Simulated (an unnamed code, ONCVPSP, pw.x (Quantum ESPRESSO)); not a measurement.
Equation-of-state test of one ONCV potential (Sr)

```json
{
  "Element": "strontium (Sr)",
  "Generator": "ONCVPSP 4.0.1",
  "Type": "optimised norm-conserving Vanderbilt (ONCV)",
  "Functional": "PBE",
  "Relativity": "scalar-relativistic",
  "Frozen core": "[Ar] 3d10",
  "Valence charge": "10",
  "Reference configuration": "4s2 4p6 5s2",
  "Partial waves": "4s+5s: rc 2.05 bohr, ncon 4, nbas 7, qcut 7.4 1/bohr, 2 projectors; 4p: rc 1.90 bohr, ncon 4, nbas 9, qcut 7.3 1/bohr, 2 projectors, debl 2.6 Ha; d scattering state at 0.09 Ha: rc 1.80 bohr, ncon 4, nbas 7, qcut 6 1/bohr, 2 projectors, debl 1.5 Ha",
  "Local potential": "polynomial inside 1.45 bohr (lpopt 1, dvloc0 4 Ha)",
  "Core correction": "Teter function, fcfact 2.75, rcfact 1.7"
}
```

In the d channel the program set the typed energies aside and used 0.050, 1.550 Ha.

Atomic tests: cutoffs needed: 15 Ha and 19 Ha (the cutoffs (Ha) at which the residual kinetic energy of the hardest occupied pseudo-wave falls to 1 and 0.1 mHa per electron); ghost test: no bound ghost flagged; no localised positive-energy state flagged; largest excitation error: -28 meV (all-electron minus pseudo) for 4s2 4p5 5s2, out of 4 test configurations.

Crystal test: bcc Sr in pw.x 7.5, no spin, 10³ k-points, Fermi–Dirac smearing 0.01 Ry, cutoffs 50/200 Ry. The reference is all-electron LAPW (unnamed code) with the same functional, mesh and smearing; V0 and B0 come from Birch–Murnaghan fits to the pressures at five volumes. Errors are pseudo minus all-electron; Δ is the rms difference of the E(V) curves that follow from these fits, minima aligned, over ±6 % about the mean V0. Mesh and smearing are coarse, so the numbers serve the comparison and aren't converged zero-temperature values; the lattice is a test structure that the element need not adopt.

All-electron: a0 = 4.780 Å (V0 = 54.61 Å³/atom), B0 = 11.4 GPa.

Problem. How far does the potential miss the all-electron equation of state?

Solution. mean pressure error (GPa): -0.01; a0 (Å): 4.779; a0 error (%): -0.02; B0 error (%): +0.1; Δ (meV/atom): 0.1.

| V (Å³/atom) | P all-electron (GPa) | P pseudo (GPa) |
| --- | --- | --- |
| 51.857 | 0.64 | 0.64 |
| 53.221 | 0.31 | 0.30 |
| 54.586 | 0.01 | -0.00 |
| 55.951 | -0.27 | -0.27 |
| 57.315 | -0.51 | -0.52 |

Problem. At the middle volume, how do free energy and pressure move when the wave cutoff is lowered (ecutrho kept at four times it)?

Solution.

```tsv
cutoff (Ry)	shift of F (meV/atom)	shift of P (GPa)
22	+1270.9	-9.81
30	+240.1	-3.34
40	+13.7	-0.36
```

The 8 pw.x runs together took about 50 s on one core of a shared server CPU.
